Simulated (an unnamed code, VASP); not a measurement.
## Two plane-wave programs on Al4O

The input INCAR:

```
SYSTEM = Al4O
PREC = Accurate ; ENCUT = 600
EDIFF = 1E-6 ; ISMEAR = 0
SIGMA = 0.1 ; LREAL = .False.
LASPH = .True. ; NELM = 80
ALGO = Normal ; ISIF = 3
LWAVE = .False. ; LCHARG = .False.
GGA = PE ; IBRION = 2
NSW = 90 ; EDIFFG = -0.04
```

File KPOINTS:

```
Automatic mesh
0
Gamma
  6 6 4
  0 0 0
```

Contents of POSCAR:

```
Al4O
1.0
    3.4603776600      0.0000000000      0.0000000000
    0.0000000000      3.4603776600      0.0000000000
    0.0000000000      0.0000000000      4.8937130200
Al O
4 1
Direct
    0.5000000000      0.0000000000      0.2500000000
    0.0000000000      0.5000000000      0.7500000000
    0.5000000000      0.0000000000      0.7500000000
    0.0000000000      0.5000000000      0.2500000000
    0.0000000000      0.0000000000      0.0000000000
```

Input for the unnamed code:

```yaml
crystal:
  lattice:
    - [3.46037766, 0.0, 0.0]
    - [0.0, 3.46037766, 0.0]
    - [0.0, 0.0, 4.89371302]
  atoms:
    - { symbol: Al, position: [0.5, 0.0, 0.25] }
    - { symbol: Al, position: [0.0, 0.5, 0.75] }
    - { symbol: Al, position: [0.5, 0.0, 0.75] }
    - { symbol: Al, position: [0.0, 0.5, 0.25] }
    - { symbol: O, position: [0.0, 0.0, 0.0] }
basis:
  ecutwfc: 420
kpoints:
  mp_grid: { grid: [6, 6, 4] }
hamiltonian:
  xc: pbe
scf:
  occupations: { method: gaussian, width: 0.1 }
  lower_state_search: "off"
output:
  forces: true
  stress: true
  eigenvalues: true
relax:
  adjacent_minimum: "off"
  f_tol: 0.04
  max_steps: 70
  cell: { stress_tol: 0.4 }
```

Change from the starting cell: ordered vacancies on the anion sites of antifluorite (P4/mmm, No. 123).

Alike in both runs: task relaxation of cell and atoms; functional PBE; k mesh 6 × 6 × 4; occupations gaussian, width 0.1 eV; no spin polarisation.

|  | VASP | unnamed code |
| --- | --- | --- |
| version | VASP 6.6.1 | unnamed code |
| potentials or method | VASP PAW PBE potentials, release 64 (Al, O) | scalar-relativistic, plane waves, PAW |
| plane-wave cutoff (eV) | 600 | 420 |
| valence electrons in the cell | 18 | 18 |

```csv
,VASP,unnamed code,unnamed code less VASP
"gap on the k mesh at the Fermi level, each at its own relaxed structure (eV)",none,none,-
relaxed volume (Å³/atom),16.93,17.05,+0.117
relaxed cell length with the largest relative difference (Å),5.951,5.979,+0.0287
energy change over the relaxation (meV/atom),-704,-708,-4.5
```

A gap of «none» marks a metal or a gap that the smearing closes.

Caveats: the volume moved by over 15 % (VASP).

Time and hardware:

|  | unnamed code | VASP |
| --- | --- | --- |
| wall time | 25 s | not given |
| run on | 1 thread | 1 core |
| processor | Arm Neoverse V1 | AMD EPYC 9R45 (Zen 5) |
| launch command | `dft run input.yaml --threads 1 --pin off --max-ram 2048MiB --backend cpu --events-out ev --progress --plain --runs-dir out` | `mpirun -np 1 vasp_std > vasp.out` |

Each run was timed once on a host shared with other jobs, which can slow it. The unnamed code's time covers its whole relaxation, of 11 steps. The unnamed code was a development build. These times show the scale of the cost.
